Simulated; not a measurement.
## Two states of Cs₂InCoF₆

```yaml
crystal:
  lattice:
    - [6.28944, 0.00000, 0.00000]
    - [-2.94982, 5.67350, 0.00000]
    - [0.00000, 0.00000, 21.09000]
  atoms:
    - { symbol: Co, position: [0.71531, 0.29544, 0.52660] }
    - { symbol: F, position: [0.37162, 0.11292, 0.46092] }
    - { symbol: F, position: [0.56369, 0.94593, 0.59697] }
    - { symbol: F, position: [0.08553, 0.47539, 0.59385] }
    - { symbol: F, position: [0.91990, 0.65194, 0.46071] }
    - { symbol: F, position: [0.91320, 0.08497, 0.45908] }
    - { symbol: F, position: [0.55046, 0.46502, 0.59641] }
    - { symbol: In, position: [0.04517, 0.94906, 0.40303] }
    - { symbol: Cs, position: [0.38692, 0.61469, 0.46207] }
    - { symbol: Cs, position: [0.07437, 0.94460, 0.58714] }
```

Level: PBE, dipole correction along c; 420 eV; 3×3×1 (shifted by 0, 0.5, 0 steps) mesh; methfessel-paxton occupations (width 0.0142 eV); the program, fixed geometry.

State A: no moments (no spin polarisation). State B: Co1 up (collinear spin).

Problem. Compare the two self-consistent states.

Solution. State B is lower by 131.4 meV an atom at zero smearing.

```
state  free energy (meV/atom)  largest moment in a small sphere (μB)  net moment (μB/cell)  gap on mesh (eV)  pressure (GPa)  largest force (eV/Å)
    A                   131.4                                   0.00                  0.00              0.29            -0.9                  4.92
    B                     0.0                                   2.60                  2.94             metal            -0.7                  4.62
```

Origin: a slab in vacuum, so it need not be a known compound. Caveats: the exchange-correlation potential is rough where the density is thin; semilocal functionals often miss the gap of such magnets; the k mesh is coarse if the cell is a metal; atoms or cell far from equilibrium; stress is the mean over slab and vacuum; an odd or shifted mesh can miss the band edges, so this level's true gap may be smaller.

Cost: of two timed runs behind this (inputs of 10 atoms), the shorter needed 56 s of wall time and the longer 84 s, on 4 threads (processor not recorded). The program was a development build.
